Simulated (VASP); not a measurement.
Runs of VASP 6.6.1 on Cu5C2. The cell holds a slab with vacuum, 7 atoms: a = 2.556 Å, b = 2.556 Å, c = 24.448 Å, α = 90.00°, β = 90.00°, γ = 120.00°. The cell was built by a generator and needn't be a form met in nature.

| level | gap on the mesh (eV) | largest force (eV/Å) |
| --- | --- | --- |
| optB86b-vdW | none | (b) |
| vdW-DF | none | (a) |
| vdW-DF2 | none | 0.48 |
| rev-vdW-DF2 | none | 0.13 |
| optB88-vdW | none | 0.07 |

Alike in all rows: task single point; potentials or basis VASP PAW PBE potentials, release 64 (Cu, C); no spin polarisation; cell as given; k mesh 12 × 12 × 1; cutoff (eV) 520; smearing fermi-dirac 0.05 eV.

Task: Estimate the missing entries.

Result: (a) 0.29; (b) 0.15.

Caveats: the PAW data sets were made with another functional, which shifts forces and pressure a little.

A gap of «none» marks a metal or a gap under the smearing width.

Time and hardware: 5 timed runs behind this (inputs of 7 atoms) needed 8.1 to 8.5 min of wall time each (median 8.2 min), on one MPI rank of Intel Xeon Platinum 8488C (Sapphire Rapids). The hosts were shared, so the times are rough.
